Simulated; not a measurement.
Level of theory: DFT PBE, scalar-relativistic, plane waves, PAW. Settings: cutoff 420 eV, Γ-centred meshes spaced at most about 0.3 Å⁻¹, and about 0.25 Å⁻¹ or finer for metals (2π included), Gaussian smearing. No spin polarisation.

These are static total energies at zero pressure.

Two forms of GeAs5 were relaxed alike.

A.

Space group P-62m (No. 189). a = 5.198 Å, b = 5.198 Å, c = 5.216 Å, α = 90.00°, β = 90.00°, γ = 120.00°
| atom | site | symmetry | x | y | z |
| --- | --- | --- | --- | --- | --- |
| Ge | 1a | -62m | 0.0000 | 0.0000 | 0.0000 |
| As | 3g | m2m | 0.7159 | 0.0000 | 0.5000 |
| As | 2c | -6.. | 0.6667 | 0.3333 | 0.0000 |

B.

Space group P6/mmm (No. 191). a = 5.408 Å, b = 5.408 Å, c = 5.050 Å, α = 90.00°, β = 90.00°, γ = 120.00°
```
atom  site  symmetry       x       y       z
  Ge    1a     6/mmm  0.0000  0.0000  0.0000
  As    2c      -6m2  0.3333  0.6667  0.0000
  As    3g       mmm  0.5000  0.0000  0.5000
```

**Question.** Which would you expect to be lower, and how large is the difference?

**Answer.** A is lower, by 135 meV/atom. A has Ge and As ordered on hcp sites, space group P-62m (No. 189), 20.3 Å³/atom and no gap on its mesh; B has the CaCu5 type, space group P6/mmm (No. 191), 21.3 Å³/atom and no gap. Counting As atoms around Ge (those within 1.25 times the shortest such distance or 1.15 times the sum of covalent radii, 1.27 where that leaves under three; a plus sign parts nearer from farther groups; the shortest distance is added where it exceeds 1.18 times the sum of covalent radii), A has Ge 12 from 3.0 Å and B has Ge 6+12 from 3.1 Å. A holds As–As units of three or more atoms (shortest 2.56 Å); in B the shortest As–As distance is 2.70 Å, near bonding range too. The denser one is the lower, and pressure would at first widen the difference. Even the lower one lies +0.42 eV/atom against the reference forms of the elements (uncorrected), so neither is stable at this level. In A, around Ge lie 12 As at 3.00 Å; As on a site of symmetry m2m has 2 As at 2.56 Å, 2 Ge at 3.00 Å and 8 As at 3.21–3.25 Å; around As on a site of symmetry -6 lie 3 As at 3.00 Å, 3 Ge at 3.00 Å and 6 As at 3.21 Å. In B, Ge is surrounded by 6 As at 3.12 Å and 12 As at 3.70 Å; around As on a site of symmetry -6m2 lie 9 As at 2.97–3.12 Å and 3 Ge at 3.12 Å; around As on a site of symmetry mmm lie 4 As at 2.70 Å and 4 As at 2.97 Å. Both come from invented guesses. The lowest form computed isn't among them: it has space group P6/mmm (No. 191), 19.7 Å³/atom and lies 19 meV/atom below the best shown.

In P-62m, P6/mmm an odd number of electrons in the primitive cell allows no gap without spin; a larger cell or a magnetic state could open one. Cells relaxed within their symmetry can be saddle points. Some structure types and database cells were kept out of the candidates from the start, so a known form may be missing.
